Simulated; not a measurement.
# Structure search for HfSi₅

These are results of an electronic-structure code, DFT PBE, scalar-relativistic, plane waves, PAW, not measurements. Settings: cutoff 420 eV, Γ-centred meshes spaced at most about 0.3 Å⁻¹, and about 0.25 Å⁻¹ or finer for metals (2π included), Gaussian smearing. No spin polarisation.

Energies over the elements count from the elements' standard structures at the same level, with no fitted energy shifts.

These are static total energies at zero pressure. Larger cells and other orderings weren't all tried, so the list isn't exhaustive. The k mesh leaves some 4 meV/atom of noise in the energy of each metallic cell. These runs have no spin–orbit coupling, which can matter for Hf.

Invented guesses were relaxed alike, and ends that match in structure were merged. ΔE counts from the first row. Coordination counts Si atoms around Hf (those within 1.25 times the shortest such distance or 1.15 times the sum of covalent radii; a plus sign parts nearer from farther groups). The ends were matched against large subsets of the Crystallography Open Database and the Materials Project, so a missing match doesn't prove that a structure is unreported.

```
#        reached from     type and space group  atoms  Å³/atom  coordination  ΔE (meV/atom)  gap on mesh (eV)  in databases
1  Mg5Ga type (P-6m2)          P-6m2 (No. 187)      6     17.5        Hf 6+2              0              0.00      no match
2  HfNi5 type (F-43m)          F-43m (No. 216)      6     15.0         Hf 16              1              0.00      no match
3         random cell         I4/mmm (No. 139)      6     18.4        Hf 8+4            202              0.00      no match
4  YFe5 type (P6/mmm)  CaCu5, P6/mmm (No. 191)      6     15.5       Hf 6+12            204              0.00      no match
5         random cell         P6/mmm (No. 191)      6     17.6          Hf 6            366              0.00      no match
```

The first two are tied within the noise. The first: Space group P-6m2 (No. 187), hexagonal, a = 3.561 Å, c = 9.561 Å. Hf has 6 Si at 2.76 Å, 2 Si at 3.06 Å and 6 Hf at 3.56 Å; around Si on a site of symmetry 3m lie 3 Si at 2.39 Å, 3 Hf at 2.76 Å and 1 Si at 2.95 Å; Si on a second site of symmetry 3m has 3 Si at 2.39 Å, 3 Si at 2.68 Å and 1 Hf at 3.06 Å; Si on a site of symmetry -6m2 has 6 Si at 2.68 Å and 2 Si at 2.95 Å. Its energy over the elements is +0.10 eV/atom. The separate elements lie lower, so it is unstable against them. An observed structure of this formula, if there is one, may be missing.

```
CELL_PARAMETERS angstrom
3.56058 0.00000 0.00000
-1.78029 3.08356 0.00000
0.00000 0.00000 9.56103
ATOMIC_POSITIONS crystal
Hf 0.66667 0.33333 0.00000
Si 0.00000 0.00000 0.80803
Si 0.66667 0.33333 0.67955
Si 0.00000 0.00000 0.50000
Si 0.66667 0.33333 0.32045
Si 0.00000 0.00000 0.19197
```

The second: Space group F-43m (No. 216), cubic, a = 7.109 Å. Around Hf lie 16 Si at 2.95–3.08 Å; Si on a site of symmetry 3m has 6 Si at 2.51–2.52 Å, 3 Si at 2.95 Å and 3 Hf at 2.95 Å; around Si on a site of symmetry -43m lie 12 Si at 2.95 Å and 4 Hf at 3.08 Å. Counting Si atoms around Hf, the first has Hf 6+2 and the second has Hf 16. The first holds Si–Si nets (shortest 2.39 Å); the second holds Si–Si bonds in all directions (shortest 2.51 Å). Cells relaxed within their symmetry can be saddle points.

None of the HfSi₅ structures found is a plausible ground-state compound. The best lies above the separate elements, and the driving force for decomposition should be larger still towards hafnium disilicide and silicon, in line with the disilicide being the most silicon-rich well-established phase of the system. The likely reason is the cost of breaking up the tetrahedral network of elemental silicon, which the few Hf–Si contacts at this composition can't repay.

The two lowest structures reach the same energy by different routes. The hexagonal one keeps some short, largely covalent Si–Si bonds at 2.39 Å beside much longer contacts, while the cubic one trades them for many stretched, probably multicentre bonds and dense packing around Hf. Neither density nor Hf coordination alone orders the list: the compact P6/mmm structure at 15.5 Å³/atom lies far above both. Compression should favour the cubic structure over the hexagonal one, but that doesn't show that pressure would stabilise it against disilicide and dense silicon.
